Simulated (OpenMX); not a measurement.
This OpenMX 3.8.5 run on TiBr2 needs a look.

TiBr2.dat

```
System.CurrrentDirectory             ./
System.Name                          TiBr2
DATA.PATH                            ./DFT_DATA13
level.of.stdout                      1
level.of.fileout                     0
Species.Number                       2
<Definition.of.Atomic.Species
  Ti  Ti7.0-s2p2d1           Ti_CA13
  Br  Br7.0-s3p2d1           Br_CA13
Definition.of.Atomic.Species>

<Hubbard.U.values
  Ti  1s 0.0 2s 0.0 1p 0.0 2p 0.0 1d 5.3
  Br  1s 0.0 2s 0.0 3s 0.0 1p 0.0 2p 0.0 1d 0.0
Hubbard.U.values>

Atoms.Number                         3
Atoms.SpeciesAndCoordinates.Unit     FRAC
<Atoms.SpeciesAndCoordinates
  1 Ti 0.0000000000 0.0000000000 0.0000000000 6.000 6.000 on
  2 Br 0.6879000000 0.6879000000 0.2889000000 3.500 3.500 off
  3 Br 0.3121000000 0.3121000000 0.7111000000 3.500 3.500 off
Atoms.SpeciesAndCoordinates>

Atoms.UnitVectors.Unit               Ang
<Atoms.UnitVectors
     3.5509355600   -2.1767941300    0.0000000000
     3.5509355600    2.1767941300    0.0000000000
    -0.0034959400    0.0000000000    5.0075637700
Atoms.UnitVectors>

scf.XcType                           LSDA-PW
scf.SpinPolarization                 off
scf.SpinOrbit.Coupling               on
scf.Hubbard.U                        on
scf.Hubbard.Occupation               dual
scf.ElectronicTemperature            580.226
scf.energycutoff                     400.0
scf.maxIter                          80
scf.EigenvalueSolver                 band
scf.Kgrid                            6 6 5
scf.Mixing.Type                      rmm-diis
scf.Init.Mixing.Weight               0.01
scf.Min.Mixing.Weight                0.001
scf.Max.Mixing.Weight                0.2
scf.Mixing.History                   8
scf.Mixing.StartPulay                20
scf.criterion                        1.0e-7
MD.Type                              nomd
Dos.fileout                          on
Dos.Erange                           -15.0 15.0
Dos.Kgrid                            8 8 6
```

Potentials or basis: OpenMX 2013 LDA set, Ti7.0-s2p2d1, Br7.0-s3p2d1, grid cutoff 400 Ry.

Run with:

```bash
$ openmx TiBr2.dat -nt 1 > TiBr2.std
```

TiBr2.std:

```text
*******************************************************
 Welcome to OpenMX   Ver. 3.8.5
 Copyright (C), 2002-2014, T. Ozaki
 OpenMX comes with ABSOLUTELY NO WARRANTY.
 This is free software, and you are welcome to
 redistribute it under the constitution of the GNU-GPL.
*******************************************************

Spin-orbit coupling is not supported for collinear DFT calculations.
Check your input file.
```

Question: How did it end, and where is the flaw?

Answer: The input was rejected before any iteration. The input holds a flaw that was put in on purpose: spin-orbit coupling without non-collinear spins (scf.SpinPolarization = off; scf.SpinOrbit.Coupling = on; <Atoms.SpeciesAndCoordinates = angles left out; scf.maxIter = 80).

The OpenMX run behind this (3 atoms in its input) lasted 0.01 s of wall time on one thread of Arm Neoverse V1. The host was shared with other jobs.
